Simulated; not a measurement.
**InCl: pressure against volume**

Aim: scale the cell of InCl up and down at fixed shape and fractional positions, and get the equilibrium volume and bulk modulus with LAPW, PAW and all-electron datasets made for the crystal.

Computed with an electronic-structure code (DFT PBE, scalar-relativistic, unless a step's input says otherwise).

1 further run of the same task is left out (it didn't finish).

## 1. The starting structure

The structure is cubic, space group F-43m (No. 216). The conventional cell has a = 7.144 Å, b = 7.144 Å, c = 7.144 Å, α = 90.00°, β = 90.00°, γ = 90.00°. In (site symmetry -43m) has 4 Cl at 3.09 Å as nearest neighbours. Cl (site symmetry -43m) is surrounded by 4 In at 3.09 Å.

As a file:

```
CELL_PARAMETERS angstrom
0.00000 3.57207 3.57207
3.57207 0.00000 3.57207
3.57207 3.57207 0.00000
ATOMIC_POSITIONS crystal
In 0.00000 0.00000 0.00000
Cl 0.25000 0.25000 0.25000
```

The cell was relaxed by PAW from a hypothetical start (zincblende type); it needn't be the stable phase of this composition.

Atoms are numbered in the order of the input: In1, Cl2.

## 2. Volume × 0.9405, LAPW

File input.yaml:

```yaml
crystal:
  lattice:
    - [0.0, 3.4997671975, 3.4997671975]
    - [3.4997671975, 0.0, 3.4997671975]
    - [3.4997671975, 3.4997671975, 0.0]
  atoms:
    - { symbol: In, position: [0.0, 0.0, 0.0] }
    - { symbol: Cl, position: [0.25, 0.25, 0.25] }
kpoints:
  mp_grid: { grid: [10, 10, 10] }
scf:
  occupations: { method: fermi_dirac, width: 0.05 }
hamiltonian:
  xc: pbe
  pseudopotentials: { kind: all_electron, lapw: { basis_error: 0.00025 } }
output:
  forces: true
  stress: true
  eigenvalues: true
```

Started as:

```
dft run input.yaml --threads 1 --pin off --max-ram 2048MiB --backend cpu --events-out ev --progress --plain --runs-dir out
```

The program printed (excerpt; [...] marks lines left out):

```text
LAPW: plane waves up to 7.282 Å⁻¹, error target 2.5e-4 eV per atom; small_component_spin mean_spin; Cl in spheres of 1.385 Å, 15 of its electrons in bands, Dirac shells []; In in spheres of 1.646 Å, 21 of its electrons in bands, Dirac shells []
[...]
Pseudopotentials: kind: all_electron
Pseudopotential: In, LAPW, valence charge 21, Koelling and Harmon's equation, gaussian nucleus
Pseudopotential: Cl, LAPW, valence charge 15, Koelling and Harmon's equation, gaussian nucleus
Functional definition: PBE
[...]
Crystal: 2 atoms, lattice volume = 85.733 Å³
Basis set: ecut = 202.02874944838294 eV, 537 PW (Γ), exchange–correlation at level 2
Bands: 22, of which v1, the nominal top of the filled ones, is band 18 counted from 1 (17 counted from 0)
Symmetry: 24 space group operations
Space group: F-43m (ITA 216), of the structure as read, at distance tolerance 4.4e-5 Å
k-points: 47 of 1000 (time reversal used)
[...]
SCF iter   1: F=—  HF=-172605.903621 eV  |F-HF|=—  |Δ(HF+E_count)|=         —  Δρ=1.87e-2  dr2=8.59e-1  ethr=2.39e-3  ⟨swp⟩=2.0  Hψ=6568  notcnv=0
[...]
the basis was enlarged: its passes take 220.1 KiB over the memory plan, 1 of 1 planned eigensolver slots
[...]
SCF iter   7: F=-172605.484070 eV  HF=-172605.484070 eV  |F-HF|=4.27e-8  |Δ(HF+E_count)|=   1.65e-6  Δρ=4.22e-6  dr2=3.77e-8  ethr=1.79e-8  ⟨swp⟩=2.1  Hψ=3105  notcnv=0
[...]
SCF converged after 7 iterations
Free energy (F): -172605.484070 eV
[...]
E sigma→0 (E₀):  -172605.484070 eV
Fermi energy:    4.048884 eV
[...]
--- Forces (eV/Å), atoms counted from 1 ---
  atom   1  In     0.00000000    -0.00000000     0.00000000
  atom   2  Cl    -0.00000000     0.00000000    -0.00000000
[...]
--- Stress (GPa, compression-positive) ---
        0.914215       0.000000      -0.000000
        0.000000       0.914215       0.000000
       -0.000000       0.000000       0.914215
  P = ⅓ Tr σ = 0.9142 GPa (9.142 kbar)
--- Band table (eV; the first three rows and the last of 47) ---
  k-point 0: bands = ["-242.3934", "-181.3071", "-181.3071", "-181.3071", "-111.3986", "-69.8826", "-69.8826", "-69.8826", "-11.3377", "-10.4574", "-10.4574", "-10.4574", "-10.4419", "-10.4419", "0.0286", "0.5266", "0.5266", "0.5266", "7.0762", "7.0762", "7.0762", "9.7515"]
[...]
```

It took 14 s on 1 thread, shared host.

This run gives: pressure 0.91 GPa; gap on the k mesh 2.31 eV.

## 3. Volume × 0.9405, PAW

input.yaml, as its differences from that of step 2:

```diff
@@ -14,3 +14,3 @@
   xc: pbe
-  pseudopotentials: { kind: all_electron, lapw: { basis_error: 0.00025 } }
+  pseudopotentials: { kind: paw }
 output:
@@ -19 +19,6 @@
   eigenvalues: true
+  efg: { contact_densities: true }
+  write_density: true
+  write_potential: true
+  elf: true
+  volumetric_format: npy
```

Started as:

```
dft run input.yaml --threads 1 --pin off --max-ram 2048MiB --backend cpu --events-out ev --progress --plain --runs-dir out
```

The program printed (excerpt; [...] marks lines left out):

```text
In: output.efg is read without spin–orbit coupling, which moves field gradients at and beside such atoms by some per cent and up to a factor of two; PAW files take it under magnetization.noncollinear and magnetization.spin_orbit
[...]
Pseudopotentials: kind: paw
Pseudopotential: In, paw, valence charge 13, recommended cutoff 420 eV (normal)
Pseudopotential: Cl, paw, valence charge 7, recommended cutoff 420 eV (normal)
[... 1 set-up line as earlier in the session ...]
[...]
Crystal: 2 atoms, lattice volume = 85.733 Å³
Basis set: ecut = 420 eV, 1687 PW (Γ), exchange–correlation on 72×72×72 points (8 copies of the dense FFT grid, shifted against one another)
Bands: 14, of which v1, the nominal top of the filled ones, is band 10 counted from 1 (9 counted from 0)
[... 2 set-up lines as earlier in the session ...]
[...]
--- Forces (eV/Å), atoms counted from 1 ---
  atom   1  In    -0.00000000     0.00000000     0.00000000
  atom   2  Cl     0.00000000     0.00000000    -0.00000000
[...]
--- Stress (GPa, compression-positive) ---
        0.914279      -0.000000      -0.000000
        0.000000       0.914279       0.000000
       -0.000000       0.000000       0.914279
  P = ⅓ Tr σ = 0.9143 GPa (9.143 kbar)
--- PAW observables at the nuclei: V_zz in 10²¹ V/m², potentials from the cell's mean, atoms counted from 1 ---
  atom   1  In V_zz =    +0.000000   η = 0.0000   by run symmetry: forbidden
            electrostatic potential = -7930.914255 V   contact ρ = 1133167.528046 e/Å³
  atom   2  Cl V_zz =    -0.000000   η = 0.0000   by run symmetry: forbidden
            electrostatic potential = -1772.296013 V   contact ρ = 24097.569170 e/Å³
--- Band table (eV; the first three rows and the last of 47) ---
  k-point 0: bands = ["-12.5006", "-11.6170", "-11.6170", "-11.6170", "-11.6014", "-11.6014", "-1.1350", "-0.6365", "-0.6365", "-0.6365", "5.9127", "5.9127", "5.9127", "8.5877"]
[...]
```

It took 5.4 s on 1 thread, shared host.

In short: pressure 0.91 GPa; gap on the k mesh 2.31 eV.

## 4. Volume × 0.9405, crystal datasets

input.yaml, as its differences from that of step 3:

```diff
@@ -14,3 +14,3 @@
   xc: pbe
-  pseudopotentials: { kind: paw }
+  pseudopotentials: { kind: all_electron, datasets: crystal }
 output:
@@ -20,5 +20 @@
   efg: { contact_densities: true }
-  write_density: true
-  write_potential: true
-  elf: true
-  volumetric_format: npy
```

Started as:

```
dft run input.yaml --threads 1 --pin off --max-ram 2048MiB --backend cpu --events-out ev --progress --plain --runs-dir out
```

The program printed (excerpt; [...] marks lines left out):

```text
[...]
In: output.efg is read without spin–orbit coupling, which moves field gradients at and beside such atoms by some per cent and up to a factor of two; PAW files take it under magnetization.noncollinear and magnetization.spin_orbit
[...]
[... 1 set-up line as earlier in the session ...]
Pseudopotential: In, paw, valence charge 13, recommended cutoff 240 eV (normal), Koelling and Harmon's equation, gaussian nucleus
Pseudopotential: Cl, paw, valence charge 7, recommended cutoff 240 eV (normal), Koelling and Harmon's equation, gaussian nucleus
[... 1 set-up line as earlier in the session ...]
[...]
Crystal: 2 atoms, lattice volume = 85.733 Å³
Basis set: ecut = 240 eV, 725 PW (Γ), exchange–correlation on 54×54×54 points (8 copies of the dense FFT grid, shifted against one another)
Bands: 14, of which v1, the nominal top of the filled ones, is band 10 counted from 1 (9 counted from 0)
[... 1 set-up line as earlier in the session ...]
[...]
--- Forces (eV/Å), atoms counted from 1 ---
  atom   1  In    -0.00000000     0.00000000     0.00000000
  atom   2  Cl     0.00000000    -0.00000000     0.00000000
[...]
--- Stress (GPa, compression-positive) ---
        0.913855      -0.000000      -0.000000
       -0.000000       0.913855       0.000000
       -0.000000       0.000000       0.913855
  P = ⅓ Tr σ = 0.9139 GPa (9.139 kbar)
--- PAW observables at the nuclei: V_zz in 10²¹ V/m², potentials from the cell's mean, atoms counted from 1 ---
  atom   1  In V_zz =    -0.000000   η = 0.0000   by run symmetry: forbidden
            electrostatic potential = -7930.866271 V   contact ρ = 1133108.586308 e/Å³
  atom   2  Cl V_zz =    -0.000000   η = 0.0000   by run symmetry: forbidden
            electrostatic potential = -1772.228492 V   contact ρ = 24122.416092 e/Å³
--- Band table (eV; the first three rows and the last of 47) ---
  k-point 0: bands = ["-11.3374", "-10.4574", "-10.4574", "-10.4574", "-10.4418", "-10.4418", "0.0288", "0.5268", "0.5268", "0.5268", "7.0763", "7.0763"]
[...]
```

It took 5.8 s on 1 thread, shared host.

Result: pressure 0.91 GPa; gap on the k mesh 2.31 eV.

## 5. Volume × 0.98, LAPW

File input.yaml:

```yaml
crystal:
  lattice:
    - [0.0, 3.5480923479, 3.5480923479]
    - [3.5480923479, 0.0, 3.5480923479]
    - [3.5480923479, 3.5480923479, 0.0]
  atoms:
    - { symbol: In, position: [0.0, 0.0, 0.0] }
    - { symbol: Cl, position: [0.25, 0.25, 0.25] }
kpoints:
  mp_grid: { grid: [10, 10, 10] }
scf:
  occupations: { method: fermi_dirac, width: 0.05 }
hamiltonian:
  xc: pbe
  pseudopotentials: { kind: all_electron, lapw: { basis_error: 0.00025 } }
output:
  forces: true
  stress: true
  eigenvalues: true
```

Started as:

```
dft run input.yaml --threads 1 --pin off --max-ram 2048MiB --backend cpu --events-out ev --progress --plain --runs-dir out
```

The program printed (excerpt; [...] marks lines left out):

```text
LAPW: plane waves up to 7.176 Å⁻¹, error target 2.5e-4 eV per atom; small_component_spin mean_spin; Cl in spheres of 1.407 Å, 15 of its electrons in bands, Dirac shells []; In in spheres of 1.665 Å, 21 of its electrons in bands, Dirac shells []
[...]
[... 4 set-up lines as earlier in the session ...]
[...]
Crystal: 2 atoms, lattice volume = 89.334 Å³
Basis set: ecut = 196.1697368923088 eV, 537 PW (Γ), exchange–correlation at level 2
Bands: 22, of which v1, the nominal top of the filled ones, is band 18 counted from 1 (17 counted from 0)
[... 1 set-up line as earlier in the session ...]
Space group: F-43m (ITA 216), of the structure as read, at distance tolerance 4.5e-5 Å
k-points: 47 of 1000 (time reversal used)
[...]
SCF iter   1: F=—  HF=-172605.952001 eV  |F-HF|=—  |Δ(HF+E_count)|=         —  Δρ=1.86e-2  dr2=9.08e-1  ethr=2.52e-3  ⟨swp⟩=2.0  Hψ=6564  notcnv=0
[...]
the basis was enlarged: its passes take 182.1 KiB over the memory plan, 1 of 1 planned eigensolver slots
[...]
SCF iter   7: F=-172605.497257 eV  HF=-172605.497257 eV  |F-HF|=5.24e-8  |Δ(HF+E_count)|=   1.94e-6  Δρ=4.07e-6  dr2=3.32e-8  ethr=2.08e-8  ⟨swp⟩=2.0  Hψ=3102  notcnv=0
[...]
SCF converged after 7 iterations
Free energy (F): -172605.497257 eV
[...]
E sigma→0 (E₀):  -172605.497257 eV
Fermi energy:    3.671102 eV
[...]
--- Forces (eV/Å), atoms counted from 1 ---
  atom   1  In     0.00000000    -0.00000000    -0.00000000
  atom   2  Cl    -0.00000000     0.00000000     0.00000000
[...]
--- Stress (GPa, compression-positive) ---
        0.283162       0.000000      -0.000000
        0.000000       0.283162       0.000000
       -0.000000       0.000000       0.283162
  P = ⅓ Tr σ = 0.2832 GPa (2.832 kbar)
--- Band table (eV; the first three rows and the last of 47) ---
[... band rows left out ...]
[...]
```

Run time: 16 s. Hardware: 1 thread, shared host.

This run gives: pressure 0.28 GPa; gap on the k mesh 2.44 eV.

## 6. Volume × 0.98, PAW

input.yaml, as its differences from that of step 5:

```diff
@@ -14,3 +14,3 @@
   xc: pbe
-  pseudopotentials: { kind: all_electron, lapw: { basis_error: 0.00025 } }
+  pseudopotentials: { kind: paw }
 output:
@@ -19 +19,2 @@
   eigenvalues: true
+  efg: { contact_densities: true }
```

Started as:

```
dft run input.yaml --threads 1 --pin off --max-ram 2048MiB --backend cpu --events-out ev --progress --plain --runs-dir out
```

The program printed (excerpt; [...] marks lines left out):

```text
In: output.efg is read without spin–orbit coupling, which moves field gradients at and beside such atoms by some per cent and up to a factor of two; PAW files take it under magnetization.noncollinear and magnetization.spin_orbit
[...]
[... 4 set-up lines as earlier in the session ...]
[...]
Crystal: 2 atoms, lattice volume = 89.334 Å³
Basis set: ecut = 420 eV, 1807 PW (Γ), exchange–correlation on 72×72×72 points (8 copies of the dense FFT grid, shifted against one another)
Bands: 14, of which v1, the nominal top of the filled ones, is band 10 counted from 1 (9 counted from 0)
[... 2 set-up lines as earlier in the session ...]
[...]
--- Forces (eV/Å), atoms counted from 1 ---
  atom   1  In    -0.00000000    -0.00000000     0.00000000
  atom   2  Cl     0.00000000    -0.00000000     0.00000000
[...]
--- Stress (GPa, compression-positive) ---
        0.283209      -0.000000      -0.000000
        0.000000       0.283209       0.000000
       -0.000000       0.000000       0.283209
  P = ⅓ Tr σ = 0.2832 GPa (2.832 kbar)
--- PAW observables at the nuclei: V_zz in 10²¹ V/m², potentials from the cell's mean, atoms counted from 1 ---
  atom   1  In V_zz =    -0.000000   η = 0.0000   by run symmetry: forbidden
            electrostatic potential = -7930.513034 V   contact ρ = 1133167.367667 e/Å³
  atom   2  Cl V_zz =    -0.000000   η = 0.0000   by run symmetry: forbidden
            electrostatic potential = -1772.024971 V   contact ρ = 24097.340051 e/Å³
--- Band table (eV; the first three rows and the last of 47) ---
  k-point 0: bands = ["-12.6651", "-11.9557", "-11.9557", "-11.9557", "-11.9438", "-11.9438", "-1.4598", "-0.8326", "-0.8326", "-0.8326", "5.5652", "5.5652", "5.5652", "8.1496"]
[...]
```

Wall time 3.7 s (1 thread, shared host).

Result: pressure 0.28 GPa; gap on the k mesh 2.44 eV.

(Continued in part 2 of 2.)
